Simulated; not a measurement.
**Guessed and relaxed cells of Ga2SnSe4**

The guess for Ga2SnSe4 was proposed by analogy with related compounds (I-4, No. 82). Its size is a guess.

start:

Space group I-4 (No. 82). a = 5.700 Å, b = 5.700 Å, c = 10.500 Å, α = 90.00°, β = 90.00°, γ = 90.00°
```csv
atom,site,symmetry,x,y,z
Ga,2b,-4..,0.5000,0.5000,0.0000
Ga,2d,-4..,0.5000,0.0000,0.2500
Sn,2a,-4..,0.0000,0.0000,0.0000
Se,8g,1,0.7700,0.7600,0.3650
```

The calculation used DFT PBE, scalar-relativistic, plane waves, PAW. Cutoff 420 eV, Gaussian smearing, Γ-centred meshes. Cell and atoms relax first on a coarse mesh, the cell is then made exact in the group found at 0.06 to 0.08 Å, and last on a converged mesh; the steps can't lower the symmetry of their start. No spin polarisation.

end:

Space group I-4 (No. 82). a = 6.682 Å, b = 6.682 Å, c = 8.778 Å, α = 90.00°, β = 90.00°, γ = 90.00°
| atom | site | symmetry | x | y | z |
| --- | --- | --- | --- | --- | --- |
| Ga | 2b | -4.. | 0.0000 | 0.0000 | 0.5000 |
| Ga | 2d | -4.. | 0.5000 | 0.0000 | 0.2500 |
| Sn | 2a | -4.. | 0.0000 | 0.0000 | 0.0000 |
| Se | 8g | 1 | 0.2759 | 0.2947 | 0.8456 |

The symmetry stays I-4 (No. 82). The volume per atom grows by 14.9 %, from 24.4 to 28.0 Å³. The shortest distance goes from 2.37 Å (Ga–Se) to 2.44 Å (Ga–Se). The ratio c/a of the conventional cell changes by a factor of 0.71.

```
Volume per atom                          : 27.99 Å³
Density                                  : 4.86 g/cm³
Energy over the elements                 : −0.500 eV/atom
Gap on the 6×6×6 mesh of the 7-atom cell : 1.34 eV
```

Formation energies are uncorrected and refer to the elements' standard structures at the same level. The references include grey tin.

The last run used Gaussian smearing of 0.02 eV. Kohn–Sham gaps at this level usually fall short of measured ones. The reference form of Se is held partly by dispersion forces, which this level lacks. Symmetry constrained the relaxation, so the result can be a saddle point. Another cell of the same search, in I4, lies 22 meV/atom lower, so this cell isn't the stable form at this level.

Timing: 3 of the runs behind this (PBE cell relaxation; inputs of 7 atoms) needed 1.9 to 5 min of wall time each, on one thread of Intel Xeon Platinum 8259CL (Skylake/Cascade Lake). Launch command: `dft run input.yaml --threads 1 --pin off --max-ram 2560MiB --backend cpu --events-out ev --progress --plain --runs-dir out`. The hosts were shared with other jobs. The program was a development build.
